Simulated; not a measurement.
The elements of this relaxed trial crystal are hidden behind letters.

```
lattice vectors (Å)
  -2.0798    2.0798   13.5636
   2.0798   -2.0798   13.5636
   2.0798    2.0798  -13.5636
fractional positions
X 0.2500 0.7500 0.5000
X 0.5000 0.5000 0.0000
Z 0.9220 0.9220 0.0000
Z 0.0780 0.0780 0.0000
Z 0.8280 0.3280 0.5000
Z 0.6720 0.1720 0.5000
Q 0.0000 0.0000 0.0000
Q 0.0673 0.5673 0.5000
Q 0.4327 0.9327 0.5000
Q 0.9092 0.4092 0.5000
Q 0.5908 0.0908 0.5000
Q 0.7500 0.2500 0.5000
Q 0.6827 0.6827 0.0000
Q 0.3173 0.3173 0.0000
Q 0.8408 0.8408 0.0000
Q 0.1592 0.1592 0.0000
```

All numbers below come from DFT PBE, scalar-relativistic, plane waves, PAW. Settings of the last relaxation (16-atom cell): 420 eV, 8×8×8 k points, Gaussian smearing of 0.02 eV, no spin polarisation.

| Property | Result |
| --- | --- |
| Space group | I4_1/amd (No. 141) |
| Conventional cell | a = 4.160 Å, c = 27.127 Å |
| Volume per atom | 14.67 Å³ |
| Density | 5.66 g/cm³ |
| Energy over the elements | −3.267 eV/atom |
| Gap on the 8×8×8 mesh of the 16-atom cell | 3.13 eV |

Energies are uncorrected and count from the elements' standard states at the same level.

Question: X is an s-block element of period 6, Z is a d-block element of period 5 and Q is a p-block element of period 2. Which elements are they?

Answer: X = Ba, Z = Zr, Q = O, so the formula is BaZr2O5. Density times volume gives a mean mass of 5.66 × 14.67/1.6605 = 50.0 u per atom, and this set has 50.0 u. Ba is surrounded by 4 O at 2.77 Å, 4 O at 2.94 Å, 4 O at 3.22 Å and 8 Zr at 3.62 Å; Zr has 6 O at 2.10–2.20 Å, 2 Zr at 3.29 Å and 4 Ba at 3.62 Å; O on a site of symmetry -4m2 has 2 Zr at 2.12 Å, 4 O at 2.77 Å and 4 Ba at 2.94 Å; 2 more sites not described. Other sets within the hints have nearly the same mass, so mass alone doesn't settle it; this one was computed.

Kohn–Sham gaps at this level usually fall short of measured ones. Symmetry constrained the relaxation, so the result can be a saddle point.

Of two of the runs behind this (PBE cell relaxation; inputs of 16 atoms), the shorter took 3 min of wall time and the longer 6.7 min, on one thread of Arm Neoverse V2. Launch command: `dft run input.yaml --threads 1 --pin off --max-ram 2560MiB --backend cpu --events-out ev --progress --plain --runs-dir out`. The hosts were shared, and the program was a development build.
